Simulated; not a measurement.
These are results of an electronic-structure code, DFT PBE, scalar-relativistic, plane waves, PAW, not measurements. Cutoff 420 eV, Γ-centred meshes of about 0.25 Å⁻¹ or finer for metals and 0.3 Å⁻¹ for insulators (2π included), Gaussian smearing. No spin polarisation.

Temperature and zero-point effects are left out.

Two relaxed structures of Sn₅H:

1. Space group R-3m (No. 166), trigonal, a = 5.449 Å, c = 16.848 Å. Sn on a site of symmetry -3m has 8 Sn at 3.09–3.25 Å; Sn on a site of symmetry 3m is surrounded by 5 Sn at 3.09–3.35 Å, 3 H at 3.16 Å and 3 Sn at 3.58 Å; around Sn on a second site of symmetry 3m lie 1 H at 1.98 Å, 4 Sn at 3.25–3.35 Å and 6 Sn at 3.55–3.58 Å; around H lie 2 Sn at 1.98 Å and 6 Sn at 3.16 Å.

2. Space group P-6m2 (No. 187), hexagonal, a = 3.294 Å, c = 15.574 Å. Around Sn on a site of symmetry 3m lie 3 H at 2.48 Å and 8 Sn at 3.15–3.29 Å; Sn on a site of symmetry -6m2 has 2 Sn at 3.05 Å and 6 Sn at 3.29 Å; around Sn on a second site of symmetry 3m lie 8 Sn at 3.05–3.29 Å; around H lie 6 Sn at 2.48 Å.

Question: Which is lower in energy, and by how much?

Answer: Cell 1 is lower, by 31 meV/atom. Cell 1 has space group R-3m (No. 166), 24.1 Å³/atom and no gap on its mesh; cell 2 has space group P-6m2 (No. 187), 24.4 Å³/atom and no gap. Counting Sn atoms around H (those within 1.25 times the shortest such distance or 1.15 times the sum of covalent radii, 1.27 where that leaves under three; the shortest distance is added where it exceeds 1.18 times the sum of covalent radii), cell 1 has H 2 and cell 2 has H 6 from 2.5 Å. Even the lower one lies +0.19 eV/atom against the reference forms of the elements (uncorrected), so neither is stable at this level. Both come from trial cells of a structure search, whose lowest cell (P-3m1, 33.4 Å³/atom) lies 119 meV/atom below the lower of the two.

With hydrogen, zero-point motion can shift such differences by 10 meV/atom or more. Cells relaxed within their symmetry can be saddle points. Some candidate types were left out of the draw beforehand, so a known form may be missing.

Time and hardware: 3 of the runs behind this (PBE cell relaxation; inputs of 6 to 12 atoms) needed 47 s to 7.7 min of wall time each, on one thread of Arm Neoverse V2. Launch command: `dft run input.yaml --threads 1 --pin off --max-ram 2560MiB --backend cpu --events-out ev --progress --plain --runs-dir out`. The hosts were shared, so the times are rough. The program was a development build.
